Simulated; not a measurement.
A crystal relaxed with r2SCAN in a plane-wave code has space group Cm (No. 8) and a = 12.828 Å, b = 3.542 Å, c = 6.119 Å, β = 118.4°.

```json
{"atom": "In", "site": "2a", "x": "0.9973", "y": "0.0000", "z": "0.6667"}
{"atom": "In", "site": "2a", "x": "0.7482", "y": "0.0000", "z": "0.0810"}
{"atom": "Xx", "site": "2a", "x": "0.6899", "y": "0.5000", "z": "0.8497"}
{"atom": "Xx", "site": "2a", "x": "0.9403", "y": "0.0000", "z": "0.2735"}
{"atom": "In", "site": "2a", "x": "0.5004", "y": "0.0000", "z": "0.1661"}
{"atom": "Sc", "site": "2a", "x": "0.7469", "y": "0.5000", "z": "0.5788"}
{"atom": "Xx", "site": "2a", "x": "0.6935", "y": "0.0000", "z": "0.3659"}
{"atom": "Xx", "site": "2a", "x": "0.9335", "y": "0.5000", "z": "0.7683"}
```

The r2SCAN gap is indirect, 1.058 eV (k = (0.112, 0.112, 0.042) to Γ), below the direct gap of 1.058 eV at Γ. Least and direct gap differ so little that the kind isn't settled. HSE06 gives a direct gap of 1.71 eV at Γ. Meshes: r2SCAN 8×8×6, HSE06 4×4×4.

Q: Which element is Xx?
A. Sb
B. P
C. N
D. As

A: C. Xx is N: an ordered 8-atom cell of ScIn3N4 on the wurtzite lattice (Cm). Around In lie 4 N at 2.16–2.17 Å; around In lie 4 N at 2.17 Å; around N lie 1 Sc at 2.11 Å and 3 In at 2.17 Å; around N lie 4 In at 2.16–2.17 Å; around In lie 4 N at 2.16–2.18 Å; around Sc lie 4 N at 2.11 Å; around N lie 2 Sc at 2.11 Å and 2 In at 2.17–2.18 Å; around N lie 1 Sc at 2.11 Å and 3 In at 2.16 Å.

(Calculated; spin-unpolarised; the phase may be known or hypothetical.)

Spin-orbit coupling is left out.

Where an edge lies off the special points, it is a point of the mesh or the k point where a search put PBE's edge or least direct gap, reused for the other functionals, whose own edges may lie a little apart.

Coordinates of k points refer to the reciprocal vectors of the primitive cell of the runs.

The meshes of the hybrids are coarse, so their gaps aren't converged to the digits shown.

Cost: 6 timed runs behind this (inputs of 8 atoms) took 24 s to 3.3 min of wall time each (median 85 s), on 4 threads of Arm Neoverse V2. Of these: PBE band structure, 24 s; r2SCAN single point, 40 s; PBE relaxation, 80 s; r2SCAN relaxation, 89 s; HSE06 single point, 3.3 min. Launch command: `dft run input.yaml --threads 4 --pin off --max-ram 6451MiB --backend cpu --events-out ev --progress --plain --runs-dir out`. This isn't a like-for-like benchmark. The hosts were shared, and the program was a development build.
